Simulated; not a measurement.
Relaxed sheet of HfIBr (a trial structure of the 1T type):

```
CELL_PARAMETERS angstrom
3.53909 0.00000 0.00000
-1.76955 3.06494 0.00000
0.00000 0.00000 32.00000
ATOMIC_POSITIONS crystal
Hf 0.00000 0.00000 0.50196
Br 0.33333 0.66667 0.56078
I 0.66667 0.33333 0.43726
```

All numbers below come from DFT PBE+D3(BJ), scalar-relativistic, plane waves, PAW. Settings: cutoff 420 eV, Γ-centred mesh 15×15×1 on the computed 3-atom cell, Gaussian smearing of 0.10 eV; no spin polarisation. No periodic images along c.

Atoms relax at each strain; stress is positive in compression. Unstrained: gap none (metal or semimetal), thickness 3.953 Å.

Under biaxial strain:

```json
{"strain (%)": "-4", "ΔE (meV/cell)": "119.2", "σxx (N/m)": "5.02", "σyy (N/m)": "5.02", "gap": "none (metal or semimetal)", "thickness (Å)": "4.060"}
{"strain (%)": "-2", "ΔE (meV/cell)": "27.1", "σxx (N/m)": "2.19", "σyy (N/m)": "2.19", "gap": "none (metal or semimetal)", "thickness (Å)": "4.010"}
{"strain (%)": "+2", "ΔE (meV/cell)": "?", "σxx (N/m)": "?", "σyy (N/m)": "?", "gap": "?", "thickness (Å)": "?"}
{"strain (%)": "+4", "ΔE (meV/cell)": "89.1", "σxx (N/m)": "-2.87", "σyy (N/m)": "-2.87", "gap": "none (metal or semimetal)", "thickness (Å)": "3.820"}
{"strain (%)": "+7", "ΔE (meV/cell)": "238.8", "σxx (N/m)": "-3.95", "σyy (N/m)": "-3.95", "gap": "none (metal or semimetal)", "thickness (Å)": "3.697"}
```

(1) Fill in the missing row.

Spin-orbit coupling is left out, which matters for the bands of heavy elements.

Answers

(1) ΔE (meV/cell): 24.5, σxx (N/m): -1.67, σyy (N/m): -1.67, gap: none (metal or semimetal), thickness (Å): 3.891.

Wall-clock times with 3 atoms in the input, where recorded: PBE+D3(BJ) relaxation (5 runs), 87 s to 2.2 min each; PBE+D3(BJ) cell relaxation, 1.9 min. They ran on one thread (processor not recorded). This isn't a like-for-like benchmark. The program was a development build.
